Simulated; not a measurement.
The calculation used DFT PBE, scalar-relativistic, plane waves, PAW. All cells share a 420 eV cutoff and Γ-centred k meshes spaced at most about 0.3 Å⁻¹ (about 0.25 or finer for metals, 2π included). No spin polarisation.

These are static total energies at zero pressure.

Two relaxed structures of Cs₃TlN₂:

A.

```yaml
crystal:
  lattice:
    - [4.17377, -6.28845, 0.00000]
    - [4.17377, 6.28845, 0.00000]
    - [-4.11876, 0.00000, 5.43490]
  atoms:
    - { symbol: Cs, position: [0.50000, 0.00000, 0.50000] }
    - { symbol: Cs, position: [0.00000, 0.50000, 0.50000] }
    - { symbol: Cs, position: [0.00000, 0.00000, 0.00000] }
    - { symbol: Tl, position: [0.50000, 0.50000, 0.00000] }
    - { symbol: N, position: [0.08686, 0.08686, 0.57632] }
    - { symbol: N, position: [0.91314, 0.91314, 0.42368] }
```

B.

```yaml
crystal:
  lattice:
    - [7.77832, 0.00000, 0.00000]
    - [0.00000, 7.73895, 0.00000]
    - [-0.01425, 0.00000, 7.77887]
  atoms:
    - { symbol: Cs, position: [0.00198, 0.50000, 0.00058] }
    - { symbol: Cs, position: [0.50425, 0.00000, 0.00229] }
    - { symbol: Cs, position: [0.00655, 0.00000, 0.50132] }
    - { symbol: Tl, position: [0.00412, 0.00000, 0.00133] }
    - { symbol: N, position: [0.49166, 0.42822, 0.49675] }
    - { symbol: N, position: [0.49166, 0.57178, 0.49675] }
```

Question: Which is lower in energy, and by how much?

Answer: B is lower, by 18 meV/atom. A has space group C2/m (No. 12), 47.5 Å³/atom and no gap on its mesh; B has space group Pm (No. 6), 78.0 Å³/atom and no gap. Counting N atoms around Cs and Tl (those within 1.25 times the shortest such distance or 1.15 times the sum of covalent radii; a plus sign parts nearer from farther groups; the shortest distance is added where it is long for a bond; a slash parts the counts of unlike sites), A has Cs 2+2/4, Tl 2 from 2.9 Å and B has Cs 4+4 from 5.0 Å/4+4 from 5.1 Å/8 from 5.4 Å, Tl 16 from 6.3 Å. A holds N–N pairs (shortest 1.17 Å); B holds N–N pairs as short as in free N₂ molecules (shortest 1.11 Å). The lower one is the more open, so pressure narrows the difference. Even the lower one lies +0.06 eV/atom against the reference forms of the elements (uncorrected), a margin that errors in the energy of the gaseous reference can exceed. Origin: A, invented; B, invented, then shaken at random and relaxed again.

For metals, differences of a few meV/atom aren't resolved. These runs have no spin–orbit coupling, which can matter for Tl. Cells relaxed within their symmetry can be saddle points.
